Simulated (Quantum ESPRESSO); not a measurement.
Crystal: TiSe.

```xyz
4
Lattice="4.3840 0.0000 0.0000 -2.1920 3.7967 0.0000 0.0000 0.0000 7.1800" Properties=species:S:1:pos:R:3 pbc="T T T"
Ti    2.1920    1.2656    0.0000
Ti    0.0000    2.5311    3.5900
Se    2.1920    1.2656    4.4890
Se    0.0000    2.5311    0.8989
```

The cell comes from a database or a generator and needn't be the stable form of this composition.

Program: Quantum ESPRESSO 7.5. Alike in all runs: task single point; potentials or basis SPMS 1.0 PBE; spin collinear, antiferromagnetic start; Ti d U = 6 eV; cell as given; k mesh 5 × 5 × 3; cutoff (eV) 952; smearing gaussian 0.05 eV.

Problem. Order these runs on this cell by their band gap on the k mesh, lowest first.
A. level PBEsol+U
B. level revPBE+U
C. level PW91+U
D. level LDA+U; form of the LDA correlation PZ81

Solution. D (2.27 eV), A (2.45 eV), C (2.66 eV), B (2.82 eV).

Caveats: an odd mesh through Γ misses points on the zone boundary, where band edges often lie.

Wall-clock times with 4 atoms in the input: PW91+U single point, 3.1 min; PBEsol+U single point, 3.1 min; revPBE+U single point, 3.2 min; LDA+U single point, 3.3 min. They ran on 2 MPI ranks of Arm Neoverse N1. The times give a sense of scale, and aren't a controlled comparison. The hosts were shared with other jobs.
